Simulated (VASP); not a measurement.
# GaN in VASP: one cell, several levels of theory

GaN (zincblende) is computed at one geometry. Runs: PBE, r2SCAN. The results are then set beside those of the unnamed code for the same cell.

Program: VASP 6.6.1. PAW datasets, plane waves. Calculated at 0 K for a non-magnetic cell.

**Experimental background.**

From a printed reference work, textbook, for a bulk crystal of GaN at 0 K: band gap 3.299 eV (direct).

The runs below are set against these values where they give the same quantity.

### Step 1. Starting point

The cell comes from an earlier relaxation with r2SCAN in another program.

Space group F-43m (No. 216), cubic; a = 4.498 Å in the conventional setting, 11.37 Å³ an atom. Around Ga lie 4 N at 1.95 Å; around N lie 4 Ga at 1.95 Å.

The structure in full:

```cif
data_structure
_symmetry_space_group_name_H-M 'P 1'
_symmetry_Int_Tables_number 1
_cell_length_a 3.1805
_cell_length_b 3.1805
_cell_length_c 3.1805
_cell_angle_alpha 60.000
_cell_angle_beta 60.000
_cell_angle_gamma 60.000
_cell_volume 22.75
loop_
_atom_site_label
_atom_site_type_symbol
_atom_site_fract_x
_atom_site_fract_y
_atom_site_fract_z
_atom_site_occupancy
Ga1 Ga 0.00000 0.00000 0.00000 1
N1 N 0.25000 0.25000 0.25000 1
```

### Step 2. PBE

File INCAR:

```
ENCUT = 520.000000
SIGMA = 0.020000
EDIFF = 1.00e-07
GGA = PE
PREC = Accurate
IBRION = -1
ISIF = 2
ISMEAR = -1
NBANDS = 16
NELM = 120
NSW = 0
LASPH = .TRUE.
LCHARG = .FALSE.
LWAVE = .FALSE.
LREAL = .FALSE.
```

File KPOINTS:

```
KPOINTS created by Atomic Simulation Environment
0
Gamma
10 10 10
0 0 0
```

File KPOINTS_OPT:

```
special points
6
Reciprocal
0.0000000000 0.0000000000 0.0000000000 1
-0.5000000000 -0.5000000000 0.0000000000 1
-0.3750000000 -0.3750000000 0.2500000000 1
-0.3750000000 0.0000000000 0.3750000000 1
0.0000000000 0.0000000000 0.5000000000 1
-0.5000000000 -0.2500000000 0.2500000000 1
```

File POSCAR:

```
Ga N
 1.0000000000000000
     0.0000000000000000    2.2489525410988409    2.2489525410988409
     2.2489525410988409    0.0000000000000000    2.2489525410988409
     2.2489525410988409    2.2489525410988409    0.0000000000000000
 Ga  N
   1   1
Cartesian
  0.0000000000000000 -0.0000000000000000  0.0000000000000000
  1.1244762705494205  1.1244762705494205  1.1244762705494205
```

Potentials: the recommended PBE PAW datasets, 18 valence electrons in the neutral cell.

Started as:

```sh
$ mpirun -np 1 vasp_std
```

Standard output, without the iteration lines:

```text
POSCAR found type information on POSCAR GaN
 POSCAR found :  2 types and       2 ions
 LDA part: xc-table for (Slater+PW92), standard interpolation
 POSCAR, INCAR and KPOINTS ok, starting setup
 FFT: planning ... GRIDC
 FFT: planning ... GRID_SOFT
 FFT: planning ... GRID
 WAVECAR not read
 entering main loop
 Start KPOINTS_OPT (optional k-point list driver)
k-point batch [1-6\6]
```

OSZICAR:

```text
N       E                     dE             d eps       ncg     rms          rms(c)
DAV:   1     0.830496028009E+02    0.83050E+02   -0.92021E+03  1632   0.202E+03
DAV:   2    -0.829015070823E+01   -0.91340E+02   -0.85553E+02  1728   0.329E+02
DAV:   3    -0.140777432833E+02   -0.57876E+01   -0.57638E+01  1704   0.708E+01
DAV:   4    -0.141477043342E+02   -0.69961E-01   -0.69951E-01  1960   0.823E+00
DAV:   5    -0.141486194430E+02   -0.91511E-03   -0.91511E-03  1752   0.860E-01    0.774E+00
DAV:   6    -0.121367354372E+02    0.20119E+01   -0.49028E+00  2296   0.399E+01    0.268E+00
DAV:   7    -0.121458003527E+02   -0.90649E-02   -0.32229E-01  1640   0.656E+00    0.177E+00
DAV:   8    -0.121421125174E+02    0.36878E-02   -0.56708E-02  1760   0.326E+00    0.783E-01
DAV:   9    -0.121379645474E+02    0.41480E-02   -0.14329E-02  2248   0.275E+00    0.198E-01
DAV:  10    -0.121383177782E+02   -0.35323E-03   -0.15307E-03  1776   0.545E-01    0.967E-02
DAV:  11    -0.121382174307E+02    0.10035E-03   -0.28841E-04  2248   0.257E-01    0.871E-03
DAV:  12    -0.121382226864E+02   -0.52557E-05   -0.30473E-05  1704   0.523E-02    0.109E-02
DAV:  13    -0.121382224357E+02    0.25067E-06   -0.75011E-07  1856   0.144E-02    0.321E-03
DAV:  14    -0.121382223581E+02    0.77641E-07   -0.50675E-08  1360   0.285E-03
   1 F= -.12138222E+02 E0= -.12138222E+02  d E =-.176855E-12
       N       E                     dE             ncg
DAV:   1     0.150280042740E+04   -0.35672E+04      200
DAV:   2     0.950509145496E+03   -0.55229E+03      240
DAV:   3     0.917055604839E+03   -0.33454E+02      208
DAV:   4     0.916662273368E+03   -0.39333E+00      272
DAV:   5     0.916657869937E+03   -0.44034E-02      200
DAV:   6     0.916657779509E+03   -0.90428E-04      304
DAV:   7     0.916657778174E+03   -0.13353E-05      200
DAV:   8     0.916657778113E+03   -0.60094E-07      256
```

The lines after F= are the extra pass for the points of KPOINTS_OPT, at fixed density; their E is not a total energy.

OUTCAR, selected sections:

```text
k-points           NKPTS =     47   k-points in BZ     NKDIM =     47   number of bands    NBANDS=     16

   NELECT =      18.0000    total number of electrons

   dimension x,y,z NGX =    24 NGY =   24 NGZ =   24
   dimension x,y,z NGXF=    48 NGYF=   48 NGZF=   48

  energy-cutoff  :      520.00
  volume of cell :       22.75
      direct lattice vectors                 reciprocal lattice vectors
     0.000000000  2.248952541  2.248952541    -0.222325723  0.222325723  0.222325723
     2.248952541  0.000000000  2.248952541     0.222325723 -0.222325723  0.222325723
     2.248952541  2.248952541  0.000000000     0.222325723  0.222325723 -0.222325723

 k-points in reciprocal lattice and weights: KPOINTS created by Atomic Simulation Env
   0.00000000  0.00000000  0.00000000       0.001
   0.10000000  0.00000000  0.00000000       0.008
   0.20000000  0.00000000  0.00000000       0.008
   0.30000000  0.00000000  0.00000000       0.008
   0.40000000  0.00000000  0.00000000       0.008
   0.50000000  0.00000000  0.00000000       0.004
   0.10000000  0.10000000  0.00000000       0.006
   0.20000000  0.10000000  0.00000000       0.024
[... 39 more k-points ...]

 E-fermi :   5.8188

 k-point     1 :       0.0000    0.0000    0.0000
  band No.  band energies     occupation
      1     -10.6382      2.00000
      2      -8.0992      2.00000
      3      -8.0992      2.00000
      4      -8.0992      2.00000
      5      -7.7734      2.00000
      6      -7.7734      2.00000
      7       5.3473      2.00000
      8       5.3473      2.00000
      9       5.3473      2.00000
     10       7.1109      0.00000
     11      15.6877      0.00000
     12      15.6877      0.00000
     13      15.6877      0.00000
     14      23.0344      0.00000
     15      24.2492      0.00000
     16      24.2492      0.00000

 k-point     2 :       0.1000    0.0000    0.0000
  band No.  band energies     occupation
      1     -10.5267      2.00000
      2      -8.0854      2.00000
      3      -8.0854      2.00000
      4      -8.0608      2.00000
      5      -7.7747      2.00000
      6      -7.7747      2.00000
      7       4.2511      2.00000
      8       5.2399      2.00000
      9       5.2399      2.00000
     10       7.9637      0.00000
     11      15.1910      0.00000
     12      15.8525      0.00000
     13      15.8525      0.00000
     14      22.9440      0.00000
     15      22.9440      0.00000
     16      22.9648      0.00000

 k-point     3 :       0.2000    0.0000    0.0000
  band No.  band energies     occupation
      1     -10.2452      2.00000
      2      -8.0533      2.00000
      3      -8.0533      2.00000
      4      -7.8991      2.00000
      5      -7.7735      2.00000
      6      -7.7735      2.00000
      7       2.4346      2.00000
      8       4.9758      2.00000
      9       4.9758      2.00000
     10       9.0445      0.00000
     11      14.4127      0.00000
     12      16.1175      0.00000
     13      16.1175      0.00000
     14      21.8401      0.00000
     15      22.1749      0.00000
     16      22.1749      0.00000

 k-point     4 :       0.3000    0.0000    0.0000
  band No.  band energies     occupation
      1      -9.9443      2.00000
      2      -8.0247      2.00000
      3      -8.0247      2.00000
      4      -7.7597      2.00000
      5      -7.7597      2.00000
      6      -7.5036      2.00000
      7       0.5535      2.00000
      8       4.6772      2.00000
      9       4.6772      2.00000
     10       9.7288      0.00000
     11      14.0425      0.00000
     12      16.0911      0.00000
     13      16.0911      0.00000
     14      21.1361      0.00000
     15      22.6636      0.00000
     16      22.6636      0.00000

 k-point     5 :       0.4000    0.0000    0.0000
  band No.  band energies     occupation
      1      -9.7627      2.00000
      2      -8.0123      2.00000
      3      -8.0123      2.00000
      4      -7.7369      2.00000
      5      -7.7369      2.00000
      6      -6.8926      2.00000
      7      -1.0329      2.00000
      8       4.4538      2.00000
      9       4.4538      2.00000
     10       9.9833      0.00000
     11      14.0525      0.00000
     12      15.8615      0.00000
     13      15.8615      0.00000
     14      20.9799      0.00000
     15      24.0724      0.00000
     16      24.0724      0.00000

[... the tables of k-points 6 to 47 left out ...]

  Total        0.8868061      0.8868061      0.8868061      0.0000000      0.0000000      0.0000000
  in kB       62.4551699     62.4551699     62.4551699      0.0000000      0.0000000      0.0000000
  external PRESSURE =      62.4551699 kB  Pullay stress =       0.0000000 kB

 POSITION                                       TOTAL-FORCE (eV/Angst)
 -----------------------------------------------------------------------------------
      0.00000      0.00000      0.00000        -0.000000     -0.000000     -0.000000
      1.12448      1.12448      1.12448         0.000000      0.000000      0.000000
 -----------------------------------------------------------------------------------
    total drift:                                0.000002      0.000002      0.000002

  FREE ENERGIE OF THE ION-ELECTRON SYSTEM (eV)
  ---------------------------------------------------
  free  energy   TOTEN  =       -12.1382223581 eV

  energy  without entropy=      -12.1382223581  energy(sigma->0) =      -12.13822236
```

Hardware: 1 MPI rank of Intel Xeon Platinum 8488C, shared host.

The levels at the points of KPOINTS_OPT are read from vasprun.xml.

Band energies at the special points (eV, zero at the top of v, the last band that the electrons fill by count):

```csv
point,v−1,v,c,c+1
Γ,0.00,0.00,1.76,10.34
X,-2.72,-2.72,3.35,6.70
U,-4.28,-2.19,5.01,7.91
K,-4.28,-2.19,5.01,7.91
L,-0.98,-0.98,4.68,8.76
W,-3.72,-3.67,6.23,8.44
```

The PBE gap is 1.76 eV, direct at Γ. The pressure is 6.25 GPa; the forces vanish within 0.01 eV/Å.

(Part 1 of 2 ends here.)
